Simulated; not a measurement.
# Squeezing RbBr

```
Rb Br
1.0
     0.00000    3.45595    3.45595
     3.45595    0.00000    3.45595
     3.45595    3.45595    0.00000
Rb Br
1 1
Direct
  0.00000 0.00000 0.00000
  0.50000 0.50000 0.50000
```

The base volume is that of a database entry, with shape and atoms relaxed on PAW files at held volume, so it needn't be at zero pressure; the structure needn't be the stable phase, at rest or compressed.

Its volume is scaled, and at each volume shape and atoms are relaxed on PAW files; all methods then take that cell.

Level of theory: DFT with r²SCAN, scalar-relativistic, in the program; a Γ-centred 7×7×7 k mesh, Fermi–Dirac smearing of 0.03 eV, no spin polarisation. LAPW: all electrons, basis error target 1 meV/atom; PAW: frozen-core files, cutoff 500 eV; crystal datasets: all electrons, by PAW datasets that the program makes for each cell.

Energies are extrapolated to zero smearing and count from the unscaled cell; pressure is positive in compression; gaps take the mesh and a band path. No temperature or zero-point motion is included.

The PAW files were made under PBE.

| V/V0 | V (Å³/atom) | P LAPW (GPa) | ΔE LAPW (eV/atom) | P PAW − LAPW (GPa) | ΔE PAW − LAPW (meV/atom) | gap (eV) | space group | shortest distance (Å) |
| --- | --- | --- | --- | --- | --- | --- | --- | --- |
| 1.00 | 41.28 | 0.08 | 0.000 | 0.00 | 0.0 | 4.90 | Fm-3m | 3.456 |
| 0.55 | 22.70 | 38.4 | 1.247 | 0.07 | 1.9 | ? | Fm-3m | 2.832 |
| 0.45 | 18.57 | 82.8 | ? | 0.20 | 5.3 | 2.56 | Fm-3m | 2.648 |
| 0.40 | 16.51 | 124.7 | 4.045 | 0.33 | 8.7 | 1.08 | Fm-3m | 2.546 |

(1) Fill in "gap (eV)" for the row "0.55".

(2) Give the missing entry: row "0.45", column "ΔE LAPW (eV/atom)".

(3) From the table, what is the rise of the enthalpy H = E + pV up to the last row, and how stiff is the crystal between the last two rows?

(4) At the smallest volume, how far do crystal datasets lie from LAPW in pressure?

## Answers

(1) 4.38.

(2) 2.729.

(3) ΔH = 4.045 eV + (124.7 GPa × 16.51 Å³ − 0.08 GPa × 41.28 Å³) × 0.006242 eV/(GPa·Å³) = 16.87 eV/atom, of which pV makes 76 %. The mean bulk modulus there is −ΔP/Δln V = 356 GPa.

(4) crystal datasets: 0.00 GPa, on a LAPW pressure of 124.7 GPa.

Time and hardware: 9 timed runs behind this (inputs of 2 atoms) took 3.2 to 7.7 s of wall time each (median 5.7 s), on one thread of Intel Xeon Platinum 8488C (Sapphire Rapids). Launch command: `dft run input.yaml --threads 1 --pin off --max-ram 2048MiB --backend cpu --events-out ev --progress --plain --runs-dir out`. The hosts were shared with other jobs. The program was a development build.
